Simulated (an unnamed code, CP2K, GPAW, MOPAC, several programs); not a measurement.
**In2SbAs (ordering on wurtzite) from semi-empirical methods to plane-wave DFT**

In2SbAs, ordered on the wurtzite lattice (P3m1) with 4 atoms a cell, relaxed with r2SCAN in the unnamed code, was computed with several methods. It is trigonal, P3m1 (No. 156); a = 4.470 Å, c = 7.360 Å in the conventional setting, 31.84 Å³ an atom. Around As lie 4 In at 2.65–2.71 Å; around Sb lie 4 In at 2.79–2.84 Å; around In lie 1 As at 2.65 Å and 3 Sb at 2.79 Å; around In lie 3 As at 2.71 Å and 1 Sb at 2.84 Å. The structure was generated, not taken from experiment, and needn't be the ground state; spin polarisation is off.

Space group P3m1 (No. 156). a = 4.470 Å, b = 4.470 Å, c = 7.360 Å, α = 90.00°, β = 90.00°, γ = 120.00°

| atom | site | symmetry | x | y | z |
| --- | --- | --- | --- | --- | --- |
| As | 1c | 3m. | 0.6667 | 0.3333 | 0.0009 |
| Sb | 1b | 3m. | 0.3333 | 0.6667 | 0.4975 |
| In | 1c | 3m. | 0.6667 | 0.3333 | 0.6404 |
| In | 1b | 3m. | 0.3333 | 0.6667 | 0.1112 |

Gaps and times are for a single point on this cell; volume and bulk modulus come from each method's own relaxation or energy curve at fixed shape, which is too stiff where a cell has free coordinates or axes. Times are rough, from shared hosts (Intel Xeon Platinum 8259CL CPU @ 2.50GHz), and each method has its own mesh and cell size. A double dagger marks a value from a curve with shape and coordinates held. PM6 (MOPAC), PM7 (MOPAC) treat a cluster of cells at its zone centre, which samples few k points: where these miss a band edge, the gap comes out too large for that reason alone. Gaps from k meshes are read at a limited set of points (mesh, symmetry points, PBE's band edges), so each method's own least gap may be somewhat smaller. xTB and the PM methods were fitted mostly to molecules, and can miss a solid's gap by electronvolts. Minimal bases can be far off for gaps. d marks a direct gap, i an indirect one (no mark: not told apart), a dash a value that wasn't computed or didn't pass its checks.

```
                              method              kind      gap (eV)  own volume (Å³/atom)  bulk modulus (GPa)  atoms computed  processor time
light PBE (260 eV and a coarse mesh)  light plane-wave  overlap 0.06                     –                   –               4           4.5 s
                                 PBE         semilocal  overlap 0.06                 33.03                 41‡               4            12 s
                         PM7 (MOPAC)    semi-empirical          5.47                28.97‡                 88‡              72               –
                         PM6 (MOPAC)    semi-empirical          4.66                     –                   –              72               –
                      PBE/SZV (CP2K)       small basis             0                34.09‡                 43‡               4               –
                              r2SCAN         semilocal             0                 31.84                 49‡               4            24 s
              PBE/single zeta (GPAW)       small basis             0                     –                   –               4               –
                     PBE/DZVP (CP2K)       small basis  overlap 0.06                33.40‡                 41‡               4               –
```

Volumes against r2SCAN's: PBE +3.7 %.

Runs without a result: GFN1-xTB (DFTB+) (single point), GFN1-xTB (tblite) (single point), GFN2-xTB (tblite) (single point).

With PBE and r2SCAN the bands overlap or touch, or nearly. Semilocal functionals can close a real gap, so this doesn't show a metal; small gaps of other methods may in turn close between the points read or with spin-orbit coupling, and the solid may be a semimetal.

No spin-orbit coupling is included; it can move band edges with weight on the heavy atoms by tenths of an eV.
